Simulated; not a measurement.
**Notes on YbCo2P2**

```xyz
5
Lattice="0.0000 3.8409 0.0000 3.8409 0.0000 0.0000 1.9205 1.9205 -4.6718" Properties=species:S:1:pos:R:3 pbc="T T T"
Yb    0.0000    0.0000    0.0000
P     1.9205    1.9205   -1.1679
P     3.8409    3.8409   -3.5038
Co    1.9205    3.8409   -2.3359
Co    3.8409    1.9205   -2.3359
```

Single point with r2SCAN, no spin polarisation. Cutoff 500 eV, PAW datasets, 6×6×6 Γ-centred k mesh, fermi-dirac filling (width 0.1 eV).

Task: Is it stable against the elements?

Result: -0.92 eV an atom against the elements' usual phases (free molecules for gases, crystals otherwise, with no correction for O₂ or N₂), so it is bound against them; other compounds may still compete. Relaxing would lower it.

Task: Is the cell too large or too small?

Result: The pressure is -5.6 GPa (compression positive), so with the atoms held at these fractions the cell would first shrink. The principal stresses -7.4, -7.4, -1.9 GPa differ, so its shape would change too.

Task: What happens at the Fermi level?

Result: It is a metal, with about 5.2 states/eV a cell as the mean within 0.25 eV of the Fermi level, mostly Co d (61 %) and Yb f (17 %).

Task: Which atom feels the largest force, and which way?

Result: The largest is on P2 (and as large on other atoms): 0.25 eV/Å, components (0.00, 0.00, -0.25). It makes 59° with the line to a nearest neighbour, Co4 at 2.25 Å.

Task: Which element gives electrons and which takes them?

Result: Bader charges in e: Yb +1.48, Co +0.02, P -0.76. In the mean Yb gives up most and P takes most.

Origin: a known structure type with other elements, at an estimated volume, so it need not be a known compound. Caveats: no spin polarisation, so a magnetic state may lie lower; f levels without a U or exact exchange are poorly placed.

Timing: the run behind this (5 atoms in its input) took 74 s on one thread (processor not recorded). The program was a development build.
